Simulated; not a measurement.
**Structures of BPtO: which is lowest?**

Plane-wave DFT with scalar-relativistic PAW potentials, cutoff 420 eV, Γ-centred meshes chosen by cell and gap, Gaussian smearing with energies taken to zero width. Every cell was relaxed (cell and atoms) in a run of its own, within the symmetry of its start. Functional: PBE.

Relaxed structures (starts from databases or built by putting these elements on another compound's sites):
A. P4/nmm, 6 atoms in the computed cell, a = 2.996 Å, c = 7.381 Å; sites (symmetry × multiplicity) B 4mm × 2, Pt 4mm × 2, O -4m2 × 2; start: built
B. P4/nmm, 6 atoms in the computed cell, a = 3.829 Å, c = 5.884 Å; sites (symmetry × multiplicity) B 4mm × 2, Pt -4m2 × 2, O 4mm × 2; start: built

**Question.** Rank them by energy. Could pressure change the order?

**Answer.**
| structure | group | E − E(lowest) (meV/atom) | V (Å³/atom) | gap on mesh (eV) |
| --- | --- | --- | --- | --- |
| B | P4/nmm | 0.0 | 14.38 | 0.00 |
| A | P4/nmm | 157 | 11.04 | 0.00 |

B is lowest, 157 meV/atom under A. A is denser by 3.34 Å³/atom, so pressure favours it: ΔE/ΔV, with ΔE in eV and 1 eV/Å³ = 160.2 GPa, gives about 8 GPa for equal enthalpy if both cells were rigid, a rough figure since the two compress differently. Without a dispersion term the weakly bound lowest cell is too large, so ΔV and this pressure are artefacts in part: a slight pressure closes the gap between layers first. Other structures may lie lower than all of these, and vibrations aren't counted.

Spin-orbit coupling is left out, which matters for the bands of heavy elements. Spin polarisation was left out, and a magnetic state may lie lower.

Cost: of two timed runs behind this (PBE cell relaxation; inputs of 6 atoms), the shorter needed 63 s of wall time and the longer 77 s, on one thread of virtual AMD Turin (Zen 5). Launch command: `dft run input.yaml --threads 1 --pin off --max-ram 2560MiB --backend cpu --events-out ev --progress --plain --runs-dir out`. The hosts were shared, so the times are rough. The program was a development build.
